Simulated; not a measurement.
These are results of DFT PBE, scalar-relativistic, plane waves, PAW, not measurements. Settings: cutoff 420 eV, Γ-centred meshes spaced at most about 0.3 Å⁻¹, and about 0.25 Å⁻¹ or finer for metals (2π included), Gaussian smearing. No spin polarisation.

These are static total energies at zero pressure.

Two forms of Ga2SeS3 were relaxed alike.

A. Space group P4/mmm (No. 123), tetragonal, a = 4.726 Å, c = 7.610 Å. Ga has 1 Se at 2.36 Å, 4 S at 2.77 Å and 1 Ga at 2.90 Å; around Se lie 2 Ga at 2.36 Å; S on a site of symmetry mmm is surrounded by 2 S at 2.36 Å and 4 Ga at 2.77 Å; S on a site of symmetry 4/mmm has 4 S at 2.36 Å.

B. Space group P4/mmm (No. 123), tetragonal, a = 3.262 Å, c = 9.881 Å. Ga has 8 S at 2.74–2.84 Å, 5 Ga at 3.26–3.32 Å and 1 Se at 3.28 Å; Se is surrounded by 8 S at 2.92 Å, 4 Se at 3.26 Å and 2 Ga at 3.28 Å; around S on a site of symmetry 4mm lie 4 Ga at 2.74 Å, 4 Se at 2.92 Å, 5 S at 3.14–3.26 Å and 1 S at 3.59 Å; S on a site of symmetry 4/mmm has 8 Ga at 2.84 Å and 6 S at 3.14–3.26 Å.

Task: Which form is favoured at zero pressure, and by what margin per atom?

Result: A is lower, by 190 meV/atom. A has space group P4/mmm (No. 123), 28.3 Å³/atom and no gap on its mesh; B has space group P4/mmm (No. 123), 17.5 Å³/atom and no gap. The shortest distance is 2.36 Å (Ga–Se) in A and 2.74 Å (Ga–S) in B. A holds S–S nets (shortest 2.36 Å); in B the shortest S–S distance is 3.14 Å. The lower one is the more open, so pressure narrows the difference. Even the lower one lies +0.09 eV/atom against the reference forms of the elements (uncorrected), so neither is stable at this level. Both come from invented guesses. The lowest form computed isn't among them: it has space group R-3m (No. 166), 21.3 Å³/atom and lies 50 meV/atom below the best shown.

Cells relaxed within their symmetry can be saddle points. Some types were kept out of the candidates beforehand, so the set may lack a known form.
